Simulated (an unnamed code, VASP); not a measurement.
# Cu3Hg in two plane-wave programs

One calculation is typed for both programs; each brings its own data sets. How far apart do they land? The cell is generated by rule, not measured, and may not be a known phase. The cell is taken from a series of runs on this material, whose earlier steps may have relaxed, scaled, displaced or heated it; both programs get it as it stands.

Method: plane waves, with VASP 6.6.1 beside it; PBE with D3(BJ), in the unnamed code.

The structure was built from a prototype and need not be the compound's stable phase.

### 1. The structure

It takes space group Pmmn (No. 59, orthorhombic). The conventional cell has a = 4.257 Å, b = 6.020 Å, c = 4.257 Å, α = 90.00°, β = 90.00°, γ = 90.00°. Nearest to Cu lie 6 Cu at 2.54 to 2.72 Å and 4 Hg at 2.60 to 2.64 Å. Nearest to Cu lie 8 Cu at 2.54 to 2.68 Å and 2 Hg at 2.78 Å. Nearest to Hg lie 10 Cu at 2.60 to 2.78 Å. Farther neighbours are not listed.

### 2. VASP: relaxation of cell and atoms, PBE with D3(BJ)

The relaxed volume is the usual yardstick between codes: in a stiff, nearly cubic crystal its relative difference is about their pressure difference at one cell divided by the bulk modulus.

Lines of VASP's logs that name or quote its potential files are left out.

Input file INCAR:

```
SYSTEM = Cu3Hg
PREC = Accurate
ENCUT = 600
EDIFF = 1E-07
NELM = 120
ISMEAR = 1
SIGMA = 0.2
LREAL = .FALSE.
ALGO = Normal
GGA = PE
IVDW = 12
NBANDS = 55
LASPH = .TRUE.
LORBIT = 11
LWAVE = .FALSE.
LCHARG = .FALSE.
ISIF = 3
IBRION = 2
NSW = 80
EDIFFG = -0.005
GGA_COMPAT = .FALSE.
NELMIN = 4
KPAR = 2
```

Input file POSCAR:

```
Cu3Hg
1.0
    0.0000000000     -3.0099310000     -3.0099310000
    0.0000000000      3.0099310000     -3.0099310000
    6.0198610000      0.0000000000      0.0000000000
Cu Hg
6 2
Direct
    0.9483165893      0.5000000000      0.7500000000
    0.5516834107      0.0000000000      0.2500000000
    0.9483165893      0.5000000000      0.2500000000
    0.5516834107      0.0000000000      0.7500000000
    0.4684856563      0.5000000000      0.0000000000
    0.0315143437      0.0000000000      0.5000000000
    0.0501423455      0.0000000000      0.0000000000
    0.4498576545      0.5000000000      0.5000000000
```

Input file KPOINTS:

```
Automatic mesh
0
Gamma
8 8 6
0 0 0
```

Potentials, in the order of the species: Cu and Hg (PBE family, release 64).

Launch:

```console
> mpirun -np 2 vasp_std
```

Numbers of over 12 decimals in the logs are rounded to 6 here.

The program printed:

```text
[banner, memory and clock lines left out]
running    2 mpi-ranks, on    1 nodes
 distrk:  each k-point on    1 cores,    2 groups
 distr:  one band on    1 cores,    1 groups

 POSCAR found type information on POSCAR CuHg
 POSCAR found :  2 types and       8 ions
 LDA part: xc-table for (Slater+PW92), standard interpolation
 POSCAR, INCAR and KPOINTS ok, starting setup
 FFT: planning ... GRIDC
 FFT: planning ... GRID_SOFT
 FFT: planning ... GRID
 WAVECAR not read
 entering main loop
       N       E                     dE             d eps       ncg     rms          rms(c)
DAV:   1     0.101702608856E+04    0.10170E+04   -0.43580E+04 11040   0.299E+03
DAV:   2     0.131257964452E+03   -0.88577E+03   -0.84463E+03 11007   0.597E+02
DAV:   3    -0.186931390886E+02   -0.14995E+03   -0.14165E+03 11379   0.268E+02
DAV:   4    -0.255842954523E+02   -0.68912E+01   -0.68178E+01 13960   0.775E+01
DAV:   5    -0.256629072780E+02   -0.78612E-01   -0.78576E-01 14934   0.849E+00    0.227E+01
DAV:   6    -0.235445940419E+02    0.21183E+01   -0.43941E+01 12866   0.104E+02    0.961E+00
DAV:   7    -0.213958319141E+02    0.21488E+01   -0.11313E+01 13337   0.715E+01    0.845E+00
DAV:   8    -0.214860187936E+02   -0.90187E-01   -0.14491E+00 16603   0.242E+01    0.634E+00
DAV:   9    -0.214368471542E+02    0.49172E-01   -0.57011E-01 13402   0.330E+01    0.346E+00
DAV:  10    -0.213747812286E+02    0.62066E-01   -0.39295E-01 16515   0.185E+01    0.956E-01
DAV:  11    -0.213607112409E+02    0.14070E-01   -0.76052E-02 19250   0.549E+00    0.221E-01
DAV:  12    -0.213614366003E+02   -0.72536E-03   -0.19872E-02 14856   0.157E+00    0.140E-01
DAV:  13    -0.213614839058E+02   -0.47305E-04   -0.61667E-04 12695   0.303E-01    0.129E-01
DAV:  14    -0.213616513224E+02   -0.16742E-03   -0.79403E-04 13501   0.534E-01    0.156E-01
DAV:  15    -0.213614902826E+02    0.16104E-03   -0.40133E-04 13447   0.412E-01    0.660E-02
DAV:  16    -0.213614903603E+02   -0.77702E-07   -0.47721E-05 15994   0.699E-02    0.444E-02
DAV:  17    -0.213614894565E+02    0.90388E-06   -0.14246E-06 13859   0.246E-02    0.314E-02
DAV:  18    -0.213614886439E+02    0.81260E-06   -0.93056E-06 12661   0.480E-02    0.405E-03
DAV:  19    -0.213614884881E+02    0.15580E-06   -0.59382E-07 11428   0.106E-02    0.251E-03
DAV:  20    -0.213614884232E+02    0.64882E-07   -0.53266E-08  7046   0.535E-03
   1 F= -.25849261E+02 E0= -.25849134E+02  d E =-.258493E+02
[... from here on, the cycles between the ionic steps are left out ...]
   2 F= -.25871112E+02 E0= -.25870770E+02  d E =-.218504E-01
  34 F= -.26138909E+02 E0= -.26138692E+02  d E =-.563891E-03
  35 F= -.26139048E+02 E0= -.26138852E+02  d E =-.138395E-03
  36 F= -.26139140E+02 E0= -.26138980E+02  d E =-.230242E-03
  37 F= -.26139170E+02 E0= -.26139014E+02  d E =-.299892E-04
  38 F= -.26139175E+02 E0= -.26139021E+02  d E =-.351385E-04
  39 F= -.26139174E+02 E0= -.26139019E+02  d E =-.342471E-04
  40 F= -.26139174E+02 E0= -.26139020E+02  d E =-.347030E-04
  41 F= -.26139174E+02 E0= -.26139020E+02  d E =-.348794E-04
  42 F= -.26139195E+02 E0= -.26139037E+02  d E =-.202332E-04
 trial-energy change:   -0.000020  1 .order   -0.000020   -0.000024   -0.000016
 step:   2.7662(harm=  2.7662)  dis= 0.00155  next Energy=   -26.139209 (dE=-0.347E-04)
 bond charge predicted
       N       E                     dE             d eps       ncg     rms          rms(c)
DAV:   1    -0.216582103342E+02   -0.96022E-03   -0.40118E-02 12556   0.947E-01    0.665E-02
DAV:   2    -0.216582357631E+02   -0.25429E-04   -0.11914E-03 16568   0.363E-01    0.308E-02
DAV:   3    -0.216582151821E+02    0.20581E-04   -0.12511E-04 13068   0.200E-01    0.238E-02
DAV:   4    -0.216582129953E+02    0.21868E-05   -0.13574E-05 14303   0.738E-02    0.158E-02
DAV:   5    -0.216582116796E+02    0.13157E-05   -0.56914E-06 12588   0.962E-02    0.104E-02
DAV:   6    -0.216582101874E+02    0.14922E-05   -0.42112E-06 18144   0.636E-02    0.203E-03
DAV:   7    -0.216582101771E+02    0.10359E-07   -0.79420E-07 13402   0.123E-02
  43 F= -.26139211E+02 E0= -.26139047E+02  d E =-.365174E-04
 curvature:  -2.48 expect dE=-0.504E-04 dE for cont linesearch -0.438E-07
 trial: gam= 1.24706 g(F)=  0.353E-05 g(S)=  0.168E-04 ort =-0.891E-06 (trialstep = 0.676E+00)
 search vector abs. value=  0.882E-04
 reached required accuracy - stopping structural energy minimisation
```

Hardware: 2 MPI ranks of Intel Xeon Platinum 8488C (Sapphire Rapids), shared host.

OUTCAR, selected parts (step 2):

```text
ion  position               nearest neighbor table
   1  0.948  0.500  0.750-   5 2.54   8 2.60   8 2.61   6 2.63   6 2.63   7 2.64   7 2.64   5 2.68
                             4 2.72   4 2.72
   2  0.552  0.000  0.250-   6 2.54   7 2.60   7 2.61   5 2.63   5 2.63   8 2.64   8 2.64   6 2.68
                             3 2.72   3 2.72
   3  0.948  0.500  0.250-   5 2.54   8 2.60   8 2.61   6 2.63   6 2.63   7 2.64   7 2.64   5 2.68
                             2 2.72   2 2.72
   4  0.552  0.000  0.750-   6 2.54   7 2.60   7 2.61   5 2.63   5 2.63   8 2.64   8 2.64   6 2.68
                             1 2.72   1 2.72
   5  0.468  0.500  0.000-   1 2.54   3 2.54   2 2.63   4 2.63   2 2.63   4 2.63   1 2.68   3 2.68
                             7 2.78   7 2.78   8 3.01   8 3.01   7 3.26   7 3.26
   6  0.032  0.000  0.500-   2 2.54   4 2.54   3 2.63   1 2.63   1 2.63   3 2.63   2 2.68   4 2.68
                             8 2.78   8 2.78   7 3.01   7 3.01   8 3.26   8 3.26
   7  0.050  0.000  0.000-   2 2.60   4 2.60   2 2.61   4 2.61   3 2.64   1 2.64   1 2.64   3 2.64
                             5 2.78   5 2.78   6 3.01   6 3.01   5 3.26   5 3.26
   8  0.450  0.500  0.500-   1 2.60   3 2.60   1 2.61   3 2.61   2 2.64   4 2.64   2 2.64   4 2.64
                             6 2.78   6 2.78   5 3.01   5 3.01   6 3.26   6 3.26

  LATTYP: Found a simple tetragonal cell.
 ALAT       =     4.2566852420
 C/A-ratio  =     1.4142133274

 Subroutine GETGRP returns: Found  8 space group operations
 (whereof  4 operations were pure point group operations)

The static configuration has the point symmetry C_2v.
 The point group associated with its full space group is D_2h.

 Found    100 irreducible k-points:

   k-points           NKPTS =    100   k-points in BZ     NKDIM =    100   number of bands    NBANDS=     55

   dimension x,y,z NGX =    36 NGY =   36 NGZ =   48
   dimension x,y,z NGXF=    72 NGYF=   72 NGZF=   96

   ENCUT  =  600.0 eV  44.10 Ry    6.64 a.u.   8.50  8.50 12.02*2*pi/ulx,y,z

   NELECT =      90.0000    total number of electrons

 k-points in reciprocal lattice and weights: Automatic mesh
   0.00000000  0.00000000  0.00000000       0.003
   0.12500000  0.00000000  0.00000000       0.005
   0.00000000  0.12500000  0.00000000       0.005
   0.25000000  0.00000000  0.00000000       0.005
   0.00000000  0.25000000  0.00000000       0.005
   0.37500000  0.00000000  0.00000000       0.005
   0.00000000  0.37500000  0.00000000       0.005
   0.50000000  0.00000000  0.00000000       0.003
   0.00000000  0.50000000  0.00000000       0.003
[...]
-0.37500000  0.50000000  0.50000000       0.005
   0.50000000  0.50000000  0.50000000       0.003

 Edisp (eV)   -4.48194

 average (electrostatic) potential at core
       1 -64.6857       2 -64.6857       3 -64.6857       4 -64.6857       5 -64.6840
       6 -64.6840       7 -37.4521       8 -37.4521

 E-fermi :   6.6857

 k-point     1 :       0.0000    0.0000    0.0000
  band No.  band energies     occupation
    ...
     41       4.7663      2.00000
     42       5.0864      2.00000
     43       5.3800      2.00000
     44       5.7630      2.00000
     45       5.8795      2.00000
     46       6.9890     -0.05384
     47       9.2048     -0.00000
     48      10.9389      0.00000
     49      11.4203      0.00000
     50      11.4724      0.00000
    ...

 k-point     2 :       0.1250    0.0000    0.0000
  band No.  band energies     occupation
    ...
     41       4.7735      2.00000
     42       5.1857      2.00000
     43       5.4081      2.00000
     44       5.6039      2.00000
     45       5.7635      2.00000
     46       8.1292     -0.00000
     47       9.1078     -0.00000
     48      10.0411     -0.00000
     49      10.0927     -0.00000
     50      12.2228      0.00000
    ...

 k-point     3 :       0.0000    0.1250    0.0000
  band No.  band energies     occupation
    ...
     41       4.7354      2.00000
     42       4.7986      2.00000
     43       5.4599      2.00000
     44       5.8113      2.00000
     45       5.8420      2.00000
     46       6.9886     -0.05400
     47      10.1264     -0.00000
     48      10.3674     -0.00000
     49      10.6427     -0.00000
     50      11.4358      0.00000
    ...

 Edisp (eV)   -4.48100

  Total      -0.03956    -0.02264    -0.02264     0.00000     0.00980     0.00000
  in kB      -0.58005    -0.33195    -0.33195     0.00000     0.14364     0.00000
  external pressure =       -0.41 kB  Pullay stress =        0.00 kB

  energy-cutoff  :      600.00
  volume of cell :      109.28
      direct lattice vectors                 reciprocal lattice vectors
     0.000000000 -3.323471883 -3.323471883     0.000000000 -0.150445082 -0.150445082
     0.000000000  3.082531207 -3.082531207     0.000000000  0.162204359 -0.162204359
     5.333584902  0.000000000  0.000000000     0.187491156  0.000000000  0.000000000

 POSITION                                       TOTAL-FORCE (eV/Angst)
 -----------------------------------------------------------------------------------
      3.99182     -1.46363     -4.54616         0.002294     -0.001109     -0.001109
      1.32503     -1.98031     -1.98031         0.002294      0.001109      0.001109
      1.34176     -1.46363     -4.54616        -0.002294     -0.001109     -0.001109
      4.00855     -1.98031     -1.98031        -0.002294      0.001109      0.001109
      0.00000      0.05900     -3.02353         0.000000      0.002140      0.002140
      2.66679     -0.17947     -0.17947         0.000000     -0.002140     -0.002140
      0.00000     -0.32386     -0.32386         0.000000     -0.002448     -0.002448
      2.66679      0.20339     -2.87914         0.000000      0.002448      0.002448
 -----------------------------------------------------------------------------------
    total drift:                               -0.000000      0.000000      0.000000

  FREE ENERGIE OF THE ION-ELECTRON SYSTEM (eV)
  ---------------------------------------------------
  free  energy   TOTEN  =       -26.1392109546 eV

  energy  without entropy=      -26.1387191293  energy(sigma->0) =      -26.13904701

 reached required accuracy - stopping structural energy minimisation

 total charge
# of ion       s       p       d       tot
------------------------------------------
    1        0.408   0.347   9.203   9.958
    2        0.408   0.347   9.203   9.958
    3        0.408   0.347   9.203   9.958
    4        0.408   0.347   9.203   9.958
    5        0.415   0.345   9.204   9.963
    6        0.415   0.345   9.204   9.963
    7        0.806   0.583   9.280  10.668
    8        0.806   0.583   9.280  10.668
--------------------------------------------------
tot          4.074   3.245  73.778  81.098

[... 3 further parts left out ...]
```

Dispersion corrections of this kind ignore metallic screening and tend to overbind metals.

(Part 1 of 2 ends here.)

[Lines on the potential files, build, host, timing and source positions are cut from VASP's logs without a mark.]

[Logs are printed without paths, hosts, clocks, repeated set-up lines and the standing remarks that a program may print on its own settings, such as how far it seeks lower states.]

[Hosts, paths, dates, database ids (printed as entryN), source tags and the programs' standing remarks are cut or masked in the printed files.]

[VASP runs that did not converge can be left out without a line of their own.]
